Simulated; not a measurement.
A crystal relaxed with r2SCAN in a plane-wave code has space group F-43m (No. 216) and a = 6.800 Å.

| atom | site | x | y | z |
| --- | --- | --- | --- | --- |
| Xx | 4a | 0.0000 | 0.0000 | 0.0000 |
| As | 4d | 0.2500 | 0.2500 | 0.7500 |

With r2SCAN the gap is 1.68 eV and direct, at W. The HSE06 gap is direct at W: 2.01 eV. Meshes: r2SCAN 6×6×6, HSE06 4×4×4. r2SCAN's ε∞ is 7.4 in all directions.

Question: Which element is Xx?
A. La
B. Sc
C. Y
D. Lu

Answer: A. Xx is La: LaAs (zincblende). La is surrounded by 4 As at 2.94 Å; As is surrounded by 4 La at 2.94 Å.

(Calculated; spin-unpolarised; the phase may be known or hypothetical.)

Spin-orbit coupling is left out.

The meshes of the hybrids are coarse, so their gaps aren't converged to the digits shown.

Run times: 8 timed runs behind this (inputs of 2 atoms) took 2.2 to 74 s of wall time each (median 11 s), on 2 threads of Arm Neoverse V1. The hosts were shared, so the times are rough. The program was a development build.
